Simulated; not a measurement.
Computed with DFT PBE, scalar-relativistic, plane waves, PAW. All cells share a 420 eV cutoff and Γ-centred k meshes spaced at most about 0.3 Å⁻¹ (2π included). No spin polarisation in the final relaxations.

These are static total energies at zero pressure. All come from trial cells, and lower structures may exist.

Problem. These unrelaxed guesses for Mg₂Cd₃O₅ are each relaxed within their symmetry. Order them by the energy at which they end, lowest first.
A.

```xyz
10
Lattice="-1.7489 1.7489 12.3668 1.7489 -1.7489 12.3668 1.7489 1.7489 -12.3668" Properties=species:S:1:pos:R:3 pbc="T T T"
Mg    0.0000    0.0000   22.2602
Mg    0.0000    0.0000    2.4734
Cd    0.0000    0.0000   17.3135
Cd    0.0000    0.0000    7.4201
Cd    0.0000    0.0000   12.3668
O     0.0000    0.0000   19.7868
O     0.0000    0.0000    9.8934
O     0.0000    0.0000    0.0000
O     0.0000    0.0000   14.8401
O     0.0000    0.0000    4.9467
```

B.

```xyz
10
Lattice="1.7489 1.0097 14.2799 -1.7489 1.0097 14.2799 0.0000 -2.0195 14.2799" Properties=species:S:1:pos:R:3 pbc="T T T"
Mg    0.0000    0.0000   17.1359
Mg    0.0000    0.0000   25.7039
Cd    0.0000    0.0000    0.0000
Cd    0.0000    0.0000    8.5680
Cd    0.0000    0.0000   34.2718
O     0.0000    0.0000   29.9878
O     0.0000    0.0000   12.8519
O     0.0000    0.0000   38.5558
O     0.0000    0.0000   21.4199
O     0.0000    0.0000    4.2840
```

Solution. B (ends in R-3m, 0 meV/atom), A (ends in I4/mmm, 55 meV/atom).

Some candidate types were left out of the draw beforehand, so a known form may be missing.

Of two of the runs behind this (PBE cell relaxation; inputs of 10 atoms), the shorter took 1.9 min of wall time and the longer 2.8 min, on 4 threads of Intel Xeon at 2.5 GHz (Skylake/Cascade Lake). Launch command: `dft run input.yaml --threads 4 --pin off --max-ram 8192MiB --backend cpu --events-out ev --progress --plain --runs-dir out`. The hosts were shared, and the program was a development build.
